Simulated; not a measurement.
A single layer of LaSeBr after relaxation:

```
CELL_PARAMETERS angstrom
4.44115 0.00000 0.00000
-2.22058 3.84615 0.00000
0.00000 0.00000 32.00000
ATOMIC_POSITIONS crystal
La 0.00000 0.00000 0.50492
Se 0.33333 0.66667 0.54640
Br 0.66667 0.33333 0.44868
```

Method: DFT PBE+D3(BJ), scalar-relativistic, plane waves, PAW. Settings: cutoff 420 eV, Γ-centred mesh 6×6×1 on the computed 3-atom cell, Gaussian smearing of 0.02 eV; no spin polarisation. The sheet is isolated along c (Coulomb cut-off).

```yaml
Band_gap_on_the_sampled_k_points: 3.16 eV
Least_direct_gap: 3.20 eV
Ionisation_potential_from_the_Kohn-Sham_band_edge: 7.00 eV (top face), 6.29 eV (bottom face)
Electron_affinity_from_the_Kohn-Sham_band_edge: 3.84 eV (top face), 3.13 eV (bottom face)
Bader_charges_e: La1 1.80, Se2 -1.10, Br3 -0.71
```

Spin-orbit coupling is left out, which matters for the bands of heavy elements. Empty f levels come out too low without a Hubbard U and can form the conduction band's edge or flat bands above it. The sheet is a generated trial structure of the 1T type, which may not exist.

The PBE+D3(BJ) single point behind this (3 atoms in its input) needed 35 s of wall time on 2 threads of Arm Neoverse V2, with a peak memory of 0.77 GiB. Launch command: `dft run input.yaml --threads 2 --pin off --max-ram 5632MiB --backend cpu --events-out ev --progress --plain --runs-dir out`. The host was shared with other jobs. The program was a development build.
